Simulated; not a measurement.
Rocksalt alloy of MgO and ZnO (8 of 32 Mg sites exchanged), 64 atoms

PAW, plane waves. PBEsol relaxation of volume and atoms (shape held) at the single k point (¼, ¼, ¼) without its symmetry partners; single points on the relaxed atoms at the Γ point alone, onto which points of the small cell's zone fold. Arrangement: clustered. No spin–orbit coupling unless named.

Relaxed structure:

```xyz
64
Lattice="8.4561 0.0000 0.0000 0.0000 8.4561 0.0000 0.0000 0.0000 8.4561" Properties=species:S:1:pos:R:3 pbc="T T T"
O     2.1285    8.4448    0.0201
O     2.1079    0.0035    4.2069
O     2.1301    4.2535    0.0218
O     2.1085    4.2298    4.2081
O     6.3213    0.0030    0.0015
O     6.3446    0.0041    4.2316
O     6.3222    4.2296    0.0021
O     6.3447    4.2291    4.2319
O     8.4468    2.1176    0.0045
O     8.4560    2.1163    4.2354
O     8.4546    6.3466    0.0173
O     8.4552    6.3436    4.2090
O     4.2497    2.1190    0.0017
O     4.2235    2.1174    4.2355
O     4.2229    6.3466    8.4543
O     4.2224    6.3456    4.2321
O     8.4534    8.4412    2.1383
O     8.4388    8.4552    6.3277
O     8.4550    4.2524    2.1405
O     8.4393    4.2293    6.3291
O     4.2254    0.0050    2.1157
O     4.2504    0.0059    6.3450
O     4.2262    4.2312    2.1163
O     4.2504    4.2312    6.3453
O     2.1326    2.1200    2.1393
O     2.1289    2.1180    6.3331
O     2.1090    6.3469    2.1119
O     2.1294    6.3469    6.3437
O     6.3199    2.1167    2.1151
O     6.3195    2.1155    6.3472
O     6.3409    6.3453    2.1125
O     6.3182    6.3435    6.3452
Zn    8.4541    0.0027    0.0049
Zn    8.4547    4.2327    0.0058
Zn    2.1180    2.1191    0.0061
Zn    2.1172    0.0038    6.3422
Zn    2.1175    4.2319    6.3429
Zn    8.4541    2.1178    2.1237
Zn    8.4529    2.1159    6.3467
Zn    8.4498    6.3442    6.3388
Mg    0.0018    0.0040    4.2362
Mg    0.0022    4.2293    4.2368
Mg    4.2224    0.0061    8.4559
Mg    4.2241    0.0044    4.2316
Mg    4.2226    4.2306    0.0003
Mg    4.2243    4.2305    4.2320
Mg    2.1077    2.1178    4.2373
Mg    2.1022    6.3471    8.4481
Mg    2.1077    6.3456    4.2333
Mg    6.3526    2.1172    0.0029
Mg    6.3433    2.1166    4.2335
Mg    6.3452    6.3455    8.4549
Mg    6.3421    6.3447    4.2311
Mg    2.1055    0.0091    2.1104
Mg    2.1060    4.2281    2.1111
Mg    6.3445    0.0053    2.1140
Mg    6.3477    0.0037    6.3483
Mg    6.3448    4.2295    2.1145
Mg    6.3479    4.2293    6.3486
Mg    8.4556    6.3458    2.1125
Mg    4.2245    2.1182    2.1153
Mg    4.2221    2.1175    6.3495
Mg    4.2221    6.3461    2.1127
Mg    4.2234    6.3456    6.3454
```

Task: What are the mean bond lengths by pair (pairs within 1.2 times the sum of covalent radii, less contacts 15 % beyond the pair's median; cation–cation pairs of compounds aside; long ionic contacts are cut short by that bound)?

Result: Mg–O 2.110 ± 0.009 Å (standard deviation, 144 bonds); O–Zn 2.127 ± 0.009 Å (standard deviation, 48 bonds).

Task: What gap lies between the top filled and the lowest empty level in the single points?

Result: HSE06 4.85 eV (2.7 min on 7 threads of Neoverse-V2).
